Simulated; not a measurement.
BTe (GaSe-type monolayer) was relaxed with 5 functionals, cell and atoms free, the symmetry of the start kept (meshes: PBE 12×12×1, r2SCAN 12×12×1, PBEsol 12×12×1, LDA 12×12×1, HSE06 6×6×1). Spin-unpolarised throughout. Whether this structure exists isn't addressed.

The HSE06 result:
```
CELL_PARAMETERS angstrom
3.54018 0.00000 0.00000
-1.77009 3.06588 0.00000
0.00000 0.00000 30.88053
ATOMIC_POSITIONS crystal
B 0.33333 0.66667 0.38396
B 0.33333 0.66667 0.32847
Te 0.66667 0.33333 0.41741
Te 0.66667 0.33333 0.29502
```
Two periodic directions, a and b.

The sheet's in-plane cell has a = 3.540 Å, b = 3.540 Å (γ = 120.0°), and its outermost atoms lie 3.78 Å apart along the normal. B is surrounded by 1 B at 1.71 Å and 3 Te at 2.29 Å; Te is surrounded by 3 B at 2.29 Å.

Question: What lattice does LDA give?

Answer: a = 3.498 Å; the area differs by -2.4 % from HSE06's. B is surrounded by 1 B at 1.70 Å and 3 Te at 2.27 Å; Te is surrounded by 3 B at 2.27 Å.

Question: How does the cell change with PBE?

Answer: a = 3.564 Å; the area differs by +1.4 % from HSE06's. B has 1 B at 1.71 Å and 3 Te at 2.31 Å; Te has 3 B at 2.31 Å.

Question: Held at the r2SCAN cell, what mean stress do LDA and PBE find, and does its sign point to their own minimum?

Answer: Yes. LDA -2.96 N/m, and its relaxed area is -3.2 % from r2SCAN's; PBE +0.47 N/m, and its relaxed area is +0.5 % from r2SCAN's. Compression counts positive, so a positive stress asks for a larger cell.

Wall-clock times with 4 atoms in the input: LDA single point, 5.6 s; PBE band structure, 7 s; PBEsol relaxation, 16 s; PBE relaxation, 24 s; LDA relaxation, 25 s; r2SCAN relaxation, 44 s; HSE06 relaxation, 8.3 min. They ran on 4 threads of Intel Xeon Platinum 8259CL (Skylake/Cascade Lake). Each time covers all that its run computed. The hosts were shared, and the program was a development build.
